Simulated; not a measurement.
Level of theory: DFT PBE, scalar-relativistic, plane waves, PAW. Cutoff 420 eV, Γ-centred meshes of about 0.25 Å⁻¹ or finer for metals and 0.3 Å⁻¹ for insulators (2π included), Gaussian smearing. No spin polarisation. Cell and atoms relax within the symmetry of the start, first on a coarse mesh.

One candidate of a structure search for Hf3Si2 was a cell proposed by chemical analogy (Immm), with a guessed size:

```yaml
crystal:
  lattice:
    - [-1.88000, 2.70000, 4.18500]
    - [1.88000, -2.70000, 4.18500]
    - [1.88000, 2.70000, -4.18500]
  atoms:
    - { symbol: Hf, position: [0.00000, 0.00000, 0.00000] }
    - { symbol: Hf, position: [0.29500, 0.79500, 0.50000] }
    - { symbol: Hf, position: [0.70500, 0.20500, 0.50000] }
    - { symbol: Si, position: [0.72000, 0.50000, 0.22000] }
    - { symbol: Si, position: [0.28000, 0.50000, 0.78000] }
```

Question: Where does the relaxation end?

Answer: It goes from Immm at 17.0 Å³/atom to Immm at 18.4 Å³/atom. Conventional cell: a = 3.967 Å, b = 5.793 Å, c = 8.021 Å. Hf on a site of symmetry mmm is surrounded by 4 Si at 2.62 Å, 4 Hf at 3.08 Å and 4 Hf at 3.33 Å; around Hf on a site of symmetry mm2 lie 6 Si at 2.84–2.92 Å, 2 Hf at 3.08 Å, 3 Hf at 3.30–3.33 Å and 4 Hf at 3.58 Å; Si is surrounded by 1 Si at 2.37 Å, 2 Hf at 2.62 Å and 6 Hf at 2.84–2.92 Å.

```cif
data_structure
_symmetry_space_group_name_H-M 'Immm'
_symmetry_Int_Tables_number 71
_cell_length_a 3.9669
_cell_length_b 5.7930
_cell_length_c 8.0206
_cell_angle_alpha 90.000
_cell_angle_beta 90.000
_cell_angle_gamma 90.000
_cell_volume 184.32
loop_
_atom_site_label
_atom_site_type_symbol
_atom_site_symmetry_multiplicity
_atom_site_Wyckoff_symbol
_atom_site_fract_x
_atom_site_fract_y
_atom_site_fract_z
_atom_site_occupancy
Hf1 Hf 2 a 0.00000 0.00000 0.00000 1
Hf2 Hf 4 j 0.00000 0.50000 0.79434 1
Si1 Si 4 h 0.50000 0.70480 0.00000 1
```

Question: Compare it with the best structure found for Hf3Si2 at this level.

Answer: It lies 191 meV/atom above the lowest cell, which is no proven ground state. Space group P4/mbm (No. 127), tetragonal, a = 7.035 Å, c = 3.666 Å. Around Hf on a site of symmetry 4/m lie 4 Si at 2.79 Å, 8 Hf at 3.18 Å and 2 Hf at 3.67 Å; around Hf on a site of symmetry m2m lie 6 Si at 2.73–2.80 Å and 4 Hf at 3.18 Å; Si is surrounded by 1 Si at 2.47 Å and 8 Hf at 2.73–2.80 Å. Counting Si atoms around Hf (those within 1.25 times the shortest such distance or 1.15 times the sum of covalent radii; a slash parts the counts of unlike sites), the guess's end and the lowest cell both have Hf 4/6. The guess's end and the lowest cell both hold Si–Si pairs. The lowest cell has 18.1 Å³/atom and no gap on its mesh; the guess's end has none either.

These runs have no spin–orbit coupling, which can matter for Hf. The guess's end is held by its symmetry and can be a saddle point. Some types were kept out of the candidates beforehand, so the set may lack a known form.

Timing: 3 of the runs behind this (PBE cell relaxation; inputs of 5 to 10 atoms) took 55 s to 5.4 min of wall time each, on one thread of Arm Neoverse V1. Launch command: `dft run input.yaml --threads 1 --pin off --max-ram 2560MiB --backend cpu --events-out ev --progress --plain --runs-dir out`. The hosts were shared with other jobs. The program was a development build.
